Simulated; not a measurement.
## What a trial cell of Sn3O2 relaxes into

Theory: DFT PBE, scalar-relativistic, plane waves, PAW. Cutoff 420 eV, Gaussian smearing, Γ-centred meshes. Cell and atoms relax first on a coarse mesh, the cell is then made exact in the group found at 0.06 to 0.08 Å, and last on a converged mesh; the steps can't lower the symmetry of their start. No spin polarisation.

The guess for Sn3O2 was proposed by analogy with related compounds (P-4m2, No. 115). Its size is a guess.

```cif
data_structure
_symmetry_space_group_name_H-M 'P-4m2'
_symmetry_Int_Tables_number 115
_cell_length_a 3.8000
_cell_length_b 3.8000
_cell_length_c 6.7500
_cell_angle_alpha 90.000
_cell_angle_beta 90.000
_cell_angle_gamma 90.000
_cell_volume 97.47
loop_
_atom_site_label
_atom_site_type_symbol
_atom_site_symmetry_multiplicity
_atom_site_Wyckoff_symbol
_atom_site_fract_x
_atom_site_fract_y
_atom_site_fract_z
_atom_site_occupancy
Sn1 Sn 2 g 0.50000 0.00000 0.83000 1
Sn2 Sn 1 d 0.00000 0.00000 0.50000 1
O1 O 1 a 0.00000 0.00000 0.00000 1
O2 O 1 b 0.50000 0.50000 0.00000 1
```

Formation energies are uncorrected and refer to the elements' standard structures at the same level (O₂ as a molecule). The references include grey tin.

Question: Which structure results?

Answer: The symmetry stays P-4m2 (No. 115). The volume per atom grows by 14.5 %, from 19.5 to 22.3 Å³. The shortest distance goes from 2.22 Å (Sn–O) to 2.23 Å (Sn–O). The ratio c/a of the conventional cell changes by a factor of 1.19. Conventional cell: a = 3.749 Å, c = 7.940 Å. Sn on a site of symmetry 2mm has 4 O at 2.23 Å and 2 Sn at 3.34 Å; Sn on a site of symmetry -4m2 has 4 Sn at 3.34 Å, 4 Sn at 3.75 Å and 2 O at 3.97 Å; around O on its first site lie 4 Sn at 2.23 Å, 4 O at 2.65 Å, 4 O at 3.75 Å and 2 Sn at 3.97 Å; around O on its second site lie 4 Sn at 2.23 Å and 4 O at 2.65 Å.

```yaml
crystal:
  lattice:
    - [3.74907, 0.00000, 0.00000]
    - [0.00000, 3.74907, 0.00000]
    - [0.00000, 0.00000, 7.93952]
  atoms:
    - { symbol: Sn, position: [0.50000, 0.00000, 0.84793] }
    - { symbol: Sn, position: [0.00000, 0.50000, 0.15207] }
    - { symbol: Sn, position: [0.00000, 0.00000, 0.50000] }
    - { symbol: O, position: [0.00000, 0.00000, 0.00000] }
    - { symbol: O, position: [0.50000, 0.50000, 0.00000] }
```

Question: Give its energy and gap.

Answer:

* Formation energy: −0.80 eV/atom
* Gap on the 8×8×4 mesh of the 5-atom cell: 0 eV (a metal)

The last run used Gaussian smearing of 0.10 eV. Symmetry constrained the relaxation, so the result can be a saddle point. Another cell of the same search, in P4/nmm, lies 124 meV/atom lower, so this cell isn't the stable form at this level.

Run times: 3 of the runs behind this (PBE cell relaxation; inputs of 5 to 10 atoms) took 35 s to 2.2 min of wall time each, on one thread of Arm Neoverse V2. Launch command: `dft run input.yaml --threads 1 --pin off --max-ram 2560MiB --backend cpu --events-out ev --progress --plain --runs-dir out`. The hosts were shared with other jobs. The program was a development build.
